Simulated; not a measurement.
These are results of an electronic-structure code, DFT PBE, scalar-relativistic, plane waves, PAW, not measurements. Settings: cutoff 420 eV, Γ-centred meshes spaced at most about 0.3 Å⁻¹, and about 0.25 Å⁻¹ or finer for metals (2π included), Gaussian smearing. Spin is collinear in cells that carry moments; the others ran without spin or lost their moments.

These are static total energies at zero pressure.

Task: Order these relaxed structures of Ga3Mo by energy, lowest first, with the energy over the lowest of them.
A. (parallel moments up to 0.6 μB) Space group I4/mmm (No. 139), tetragonal, a = 3.816 Å, c = 8.498 Å. Ga on a site of symmetry -4m2 has 8 Ga at 2.70–2.86 Å and 4 Mo at 2.86 Å; around Ga on a site of symmetry 4/mmm lie 4 Mo at 2.70 Å and 8 Ga at 2.86 Å; Mo has 12 Ga at 2.70–2.86 Å.
B. (no moments) Space group P6_3/mmc (No. 194), hexagonal, a = 5.494 Å, c = 4.769 Å. Around Ga lie 8 Ga at 2.74–2.87 Å and 4 Mo at 2.75–2.86 Å; Mo has 12 Ga at 2.75–2.86 Å.
C. (no moments) Space group P4_2/mnm (No. 136), tetragonal, a = 6.547 Å, c = 7.417 Å. Around Ga on a site of symmetry 2/m lie 2 Mo at 2.55 Å and 8 Ga at 3.05–3.06 Å; Ga on a site of symmetry m has 3 Mo at 2.59–2.73 Å and 5 Ga at 3.05–3.16 Å; around Mo lie 1 Mo at 2.50 Å and 8 Ga at 2.55–2.73 Å.

Result: C (0 meV/atom), A (36 meV/atom), B (178 meV/atom). Forms: C P4_2/mnm; A TiAl3 (D0_22) type, I4/mmm; B Ni3Sn (D0_19) type, P6_3/mmc. Counting all near atoms (those within 1.25 times the shortest distance at each site; a plus sign parts nearer from farther groups; a slash parts the counts of unlike sites): C has Ga 3+5/2+8, Mo 9; A has Ga 12, Mo 12; B has Ga 12, Mo 12. All come from invented guesses.

The magnetic state reached may not be the lowest. Cells relaxed within their symmetry can be saddle points. Some types were kept out of the candidates beforehand, so the set may lack a known form.
